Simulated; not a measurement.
Input

```yaml
crystal:
  lattice:
    - [2.3940123914, 0.0, 0.0]
    - [0.0, 2.3940123914, 0.0]
    - [0.0, 0.0, 2.3940123914]
  atoms:
    - { symbol: Ni, position: [0.0, 0.0, 0.0], spin: 0.884 }
hamiltonian:
  xc: r2scan
  pseudopotentials:
    kind: paw
    paw:
      Ni: "pseudopotentials/Ni.paw"
basis:
  ecutwfc: 500
  fft_grid_basis: typed
kpoints:
  mp_grid: { grid: [15, 15, 15], shift: [0, 0, 0] }
magnetization:
  spin_polarized: true
scf:
  occupations: { method: fermi_dirac, width: 0.05 }
  lower_state_search: "off"
output:
  stress: true
```

Output

```
Engine: dft, x86_64-unknown-linux-gnu
Pseudopotentials: kind: paw
Pseudopotential: Ni, paw, valence charge 18, recommended cutoff 500 eV (meta_gga) 
Functional definition: r2SCAN
  parameter k0 = 0.174
  parameter k1 = 0.065
  parameter a1 = 4.9479
  exchange = r2scan_x(k0 = k0, k1 = k1, a1 = a1)
  correlation = r2scan_c
Crystal: 1 atoms, lattice volume = 13.721 Å³
Basis set: ecut = 500 eV, 365 PW (Γ), exchange–correlation on 72×72×72 points (64 copies of the dense FFT grid, shifted against one another)
Bands: 14, of which v1, the nominal top of the filled ones, is band 9 counted from 1 (8 counted from 0)
Symmetry: 48 space group operations
Space group: Pm-3m (ITA 221), of the structure as read, at distance tolerance 2.4e-5 Å
Magnetic group: BNS 221.92 (UNI 1594), of the structure as read, at distance tolerance 2.4e-5 Å
k-points: 120 of 3375
Non-local potential: Ni, projectors of the file, l = 0: 3, l = 1: 2, l = 2: 3, l = 3: 1
PAW form: soft (Blöchl's): semilocal exchange-correlation on the pseudo side does not see the compensation charge
PAW frozen core: Ni, regenerated for the run's functional (the file was generated under x = pbe(κ = 0.804, μ = 0.2195149727645171), c = pbe(β = 0.06672455060314922))
PAW one-centre angular grid: Ni, 590 points (default); XC on 160 Gauss nodes
Initial density: superposition of atomic densities (chi_scale 0.1, normalization cell)
Starting moments: Σ|m| = 0.884 μB on 1 of 1 site
Initial wavefunctions: pseudopotential atomic-orbital guess
Functional: x = r2scan, c = r2scan; τ floored in thin density (d = 2e-4 eV/Å³)
SCF iter   1: F=-5843.734776 eV  HF=-5844.496243 eV  |F-HF|=7.61e-1  |Δ(HF+E_count)|=         —  Δρ=6.44e-2 (↑6.44e-2 ↓5.88e-2)  dr2=1.27e0  dr2_τ=7.06e-3  dr2_m=5.21e-3  M=0.752 μB ∫|m|=0.769 μB  β_m=0.30  ethr=3.10e-3  ⟨swp⟩=5.4  Hψ=18051  notcnv=0
SCF iter   2: F=-5844.404457 eV  HF=-5844.419886 eV  |F-HF|=1.54e-2  |Δ(HF+E_count)|=   7.64e-2  Δρ=2.81e-2 (↑2.81e-2 ↓8.24e-3)  dr2=1.25e-1  dr2_τ=3.00e-3  dr2_m=2.01e-2  M=0.825 μB ∫|m|=0.847 μB  β_m=1.00  ethr=3.10e-3  ⟨swp⟩=3.5  Hψ=8702  notcnv=0  defer=101  κ⁻¹=1.0e0(r=1)
SCF iter   3: F=-5844.423383 eV  HF=-5844.418994 eV  |F-HF|=4.39e-3  |Δ(HF+E_count)|=   8.93e-4  Δρ=1.34e-2 (↑1.34e-2 ↓5.75e-3)  dr2=4.40e-2  dr2_τ=3.07e-4  dr2_m=2.74e-3  M=0.819 μB ∫|m|=0.882 μB  β_m=1.00  ethr=6.94e-4  ⟨swp⟩=2.0  Hψ=5248  notcnv=0  defer=101  κ⁻¹=1.9e-3(r=2)
SCF iter   4: F=-5844.430705 eV  HF=-5844.404363 eV  |F-HF|=2.63e-2  |Δ(HF+E_count)|=   1.46e-2  Δρ=1.22e-2 (↑3.83e-3 ↓1.22e-2)  dr2=1.93e-2  dr2_τ=3.54e-5  dr2_m=2.35e-3  M=0.839 μB ∫|m|=0.915 μB  β_m=1.00  ethr=2.44e-4  ⟨swp⟩=3.3  Hψ=6979  notcnv=0  defer=101  κ⁻¹=1.9e-5(r=3)
SCF iter   5: F=-5844.436386 eV  HF=-5844.414471 eV  |F-HF|=2.19e-2  |Δ(HF+E_count)|=   1.01e-2  Δρ=3.68e-3 (↑1.96e-3 ↓3.68e-3)  dr2=2.40e-3  dr2_τ=2.94e-5  dr2_m=9.62e-5  M=0.839 μB ∫|m|=0.921 μB  β_m=1.00  ethr=1.07e-4  ⟨swp⟩=2.3  Hψ=6250  notcnv=0  defer=101  κ⁻¹=1.5e-6(r=4)
...
SCF iter  13: F=-5844.438105 eV  HF=-5844.437682 eV  |F-HF|=4.23e-4  |Δ(HF+E_count)|=   2.66e-4  Δρ=4.20e-4 (↑9.40e-5 ↓4.20e-4)  dr2=1.62e-5  dr2_τ=6.96e-8  dr2_m=4.85e-6  M=0.853 μB ∫|m|=0.953 μB  β_m=1.20  ethr=7.73e-9  ⟨swp⟩=2.0  Hψ=5466  notcnv=0  defer=98
Mixer restart at iter 13: flushing history
spin-set hold released at iteration 13 (site moments contracting): the magnetisation degrees of freedom join the quasi-Newton model from the next iteration; the mixer history was flushed
SCF iter  14: F=-5844.438123 eV  HF=-5844.437842 eV  |F-HF|=2.81e-4  |Δ(HF+E_count)|=   1.61e-4  Δρ=1.58e-4 (↑1.58e-4 ↓1.24e-4)  dr2=1.08e-6  dr2_τ=4.84e-8  dr2_m=8.92e-7  M=0.853 μB ∫|m|=0.954 μB  β_m=1.20  ethr=7.73e-9  ⟨swp⟩=2.0  Hψ=5486  notcnv=0  defer=98  κ⁻¹=1.0e0(r=1)
SCF iter  15: F=-5844.438133 eV  HF=-5844.437963 eV  |F-HF|=1.71e-4  |Δ(HF+E_count)|=   1.21e-4  Δρ=2.33e-4 (↑9.96e-5 ↓2.33e-4)  dr2=2.85e-6  dr2_τ=1.34e-8  dr2_m=2.30e-6  M=0.854 μB ∫|m|=0.955 μB  β_m=1.20  ethr=6.00e-9  ⟨swp⟩=2.2  Hψ=5262  notcnv=0  defer=98  κ⁻¹=2.4e-3(r=2)
SCF iter  16: F=-5844.438149 eV  HF=-5844.438134 eV  |F-HF|=1.53e-5  |Δ(HF+E_count)|=   1.71e-4  Δρ=7.52e-5 (↑4.87e-5 ↓7.52e-5)  dr2=3.33e-7  dr2_τ=5.05e-9  dr2_m=5.89e-8  M=0.855 μB ∫|m|=0.958 μB  β_m=1.20  ethr=6.00e-9  ⟨swp⟩=3.0  Hψ=5866  notcnv=0  defer=98  κ⁻¹=2.1e-3(r=3)
SCF iter  17: F=-5844.438151 eV  HF=-5844.438147 eV  |F-HF|=4.04e-6  |Δ(HF+E_count)|=   1.33e-5  Δρ=4.73e-5 (↑2.83e-5 ↓4.73e-5)  dr2=1.02e-7  dr2_τ=1.72e-9  dr2_m=4.93e-8  M=0.856 μB ∫|m|=0.959 μB  β_m=1.20  ethr=1.85e-9  ⟨swp⟩=3.0  Hψ=5938  notcnv=0  defer=98  κ⁻¹=5.2e-4(r=4)
SCF iter  18: F=-5844.438151 eV  HF=-5844.438135 eV  |F-HF|=1.52e-5  |Δ(HF+E_count)|=   1.17e-5  Δρ=4.61e-5 (↑2.57e-5 ↓4.61e-5)  dr2=5.93e-8  dr2_τ=5.90e-10  dr2_m=1.55e-7  M=0.856 μB ∫|m|=0.960 μB  β_m=1.20  ethr=5.56e-10  ⟨swp⟩=4.8  Hψ=11831  notcnv=0  κ⁻¹=5.6e-5(r=5)
SCF iter  19: F=-5844.438152 eV  HF=-5844.438151 eV  |F-HF|=2.11e-7  |Δ(HF+E_count)|=   1.60e-5  Δρ=6.58e-6 (↑4.36e-6 ↓6.58e-6)  dr2=1.74e-9  dr2_τ=1.94e-11  dr2_m=3.28e-9  M=0.856 μB ∫|m|=0.959 μB  β_m=1.20  ethr=3.29e-10  ⟨swp⟩=4.9  Hψ=12093  notcnv=0  κ⁻¹=2.2e-5(r=6)
SCF iter  20: F=-5844.438152 eV  HF=-5844.438151 eV  |F-HF|=2.75e-7  |Δ(HF+E_count)|=   5.54e-8  Δρ=5.26e-6 (↑1.85e-6 ↓5.26e-6)  dr2=1.00e-9  dr2_τ=2.06e-11  dr2_m=1.46e-9  M=0.856 μB ∫|m|=0.959 μB  β_m=1.20  ethr=9.68e-12  ⟨swp⟩=4.1  Hψ=10785  notcnv=0  κ⁻¹=1.5e-6(r=7)
SCF iter  21: F=-5844.438152 eV  HF=-5844.438151 eV  |F-HF|=1.70e-7  |Δ(HF+E_count)|=   1.12e-7  Δρ=4.21e-6 (↑1.88e-6 ↓4.21e-6)  dr2=4.79e-10  dr2_τ=9.40e-12  dr2_m=1.13e-9  M=0.856 μB ∫|m|=0.959 μB  ethr=5.56e-12  ⟨swp⟩=3.9  Hψ=8842  notcnv=0
SCF 1 converged in 21 iterations: F = -5844.438152 eV  dr2 = 4.79e-10
this state was not tested for a lower state beside it, because the mixer in use, unlike msr1, does not test its closes by its own steps (another_mixer; see scf.mixing.algorithm and scf.lower_state_search)
SCF converged after 21 iterations
Magnetization: 0.8556 μB (9.4278 up, 8.5722 down)
Absolute magnetization: 0.9599 μB (∫|ρ↑−ρ↓|, with the PAW one-centre terms)
Spin contamination: 0.0140 ħ² per cell (⟨S²⟩ above its minimum at these occupations)
Per-site moments (μB) at R_I (Å): [(0.9051190090408247, 0.9875301114525)]
Free energy (F): -5844.438152 eV
Harris-Foulkes:  -5844.438151 eV  (|F-HF|=1.70e-7)
Internal energy: -5844.421552 eV  (E = F + TS)
E sigma→0 (E₀):  -5844.429852 eV
Entropy (-TS):   -0.016600 eV (-16.600 meV/atom)
Fermi energy:    13.411429 eV
--- Per-component energies (eV) ---
  E_band       = -386.997477
  E_kinetic    = 280.702564
  E_local      = -3921.013122  (includes V_loc(G=0)·N_el)
  E_nonlocal   = 644.890595
  E_hartree    = 1640.774652
  E_xc         = -76.744623
  E_vxc        = -113.854661  (∫ρ·V_xc dr)
  E_paw        = -1648.049106  (= ΣΔE_a)
  E_vpaw       = -567.724025  (= ΣTr[D̂ρ^β])
  E_aug_tail   = 0.000241  (compensation charges beyond the density's cutoff)
  E_vtau       = 8.449952  (kinetic-family band-sum trace: ∫τ·v_τ [+ j·A + Jᵃ·Aᵃ] dr)
  E_ewald      = -2764.682685
  E_core_change = -0.300069  (= ΣΔE_core)
  E_smearing   = -0.016600  (= −TS)
  E_closure    = 0.000000  (closes the sum)
  Σ components = -5844.438152   (vs F -5844.438152, Δ=0.00e0)
--- Stress (GPa, compression-positive) ---
      -13.769479      -0.000000       0.000000
        0.000000     -13.769479       0.000000
        0.000000       0.000000     -13.769479
  P = ⅓ Tr σ = -13.7695 GPa (-137.695 kbar)
```

Launched by

```sh
dft run input.yaml --threads 1 --pin off --max-ram 3584MiB --backend cpu --events-out ev --progress --plain --runs-dir out
```

On 1 thread of Intel(R) Xeon(R) Platinum 8259CL CPU @ 2.50GHz (Skylake/Cascade Lake) (shared host) this took about 23 s of wall time and 22 s of CPU time.
